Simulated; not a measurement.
The calculation used DFT PBE, scalar-relativistic, plane waves, PAW. Several structures of Y3Ge were relaxed, and the powder pattern of one of them was computed from 10° to 70° in 2θ (λ = 1.5406 Å; lines under 1 % are left out).

Cu Kα1 powder pattern (kinematic, no thermal factors).
```json
{"2θ (°)": "25.93", "relative intensity": "9"}
{"2θ (°)": "28.61", "relative intensity": "12"}
{"2θ (°)": "29.93", "relative intensity": "51"}
{"2θ (°)": "33.58", "relative intensity": "100"}
{"2θ (°)": "34.81", "relative intensity": "19"}
{"2θ (°)": "39.00", "relative intensity": "34"}
{"2θ (°)": "43.92", "relative intensity": "3"}
{"2θ (°)": "50.69", "relative intensity": "30"}
{"2θ (°)": "53.26", "relative intensity": "21"}
{"2θ (°)": "53.33", "relative intensity": "1"}
{"2θ (°)": "57.80", "relative intensity": "5"}
{"2θ (°)": "59.24", "relative intensity": "2"}
{"2θ (°)": "59.98", "relative intensity": "7"}
{"2θ (°)": "61.63", "relative intensity": "4"}
{"2θ (°)": "62.18", "relative intensity": "16"}
{"2θ (°)": "62.96", "relative intensity": "20"}
{"2θ (°)": "63.14", "relative intensity": "2"}
{"2θ (°)": "65.75", "relative intensity": "7"}
{"2θ (°)": "69.28", "relative intensity": "4"}
```

Question: Which structure gives it?
A.

Space group Pm-3m (No. 221). a = 5.543 Å, b = 5.543 Å, c = 5.543 Å, α = 90.00°, β = 90.00°, γ = 90.00°
```
atom  site  symmetry       x       y       z
   Y    3d    4/mm.m  0.5000  0.0000  0.0000
  Ge    1a      m-3m  0.0000  0.0000  0.0000
```

B.

Space group P-6m2 (No. 187). a = 3.599 Å, b = 3.599 Å, c = 10.299 Å, α = 90.00°, β = 90.00°, γ = 120.00°
```tsv
atom	site	symmetry	x	y	z
Y	2h	3m.	0.3333	0.6667	0.2146
Y	1f	-6m2	0.6667	0.3333	0.5000
Ge	1a	-6m2	0.0000	0.0000	0.0000
```

C.

Space group P6_3/mmc (No. 194). a = 5.142 Å, b = 5.142 Å, c = 9.464 Å, α = 90.00°, β = 90.00°, γ = 120.00°
```json
{"atom": "Y", "site": "2b", "symmetry": "-6m2", "x": "0.0000", "y": "0.0000", "z": "0.2500"}
{"atom": "Y", "site": "4f", "symmetry": "3m.", "x": "0.3333", "y": "0.6667", "z": "0.5749"}
{"atom": "Ge", "site": "2c", "symmetry": "-6m2", "x": "0.3333", "y": "0.6667", "z": "0.2500"}
```

Answer: B. Its strongest line, at 2θ = 33.58°, has d = λ/(2 sin θ) = 2.667 Å and is the (1 0 2) reflection of the conventional P-6m2 cell with a = 3.599 Å, c = 10.299 Å. The others have their strongest lines at 16.0° (A); 34.9° (C).

The cells needn't be stable.
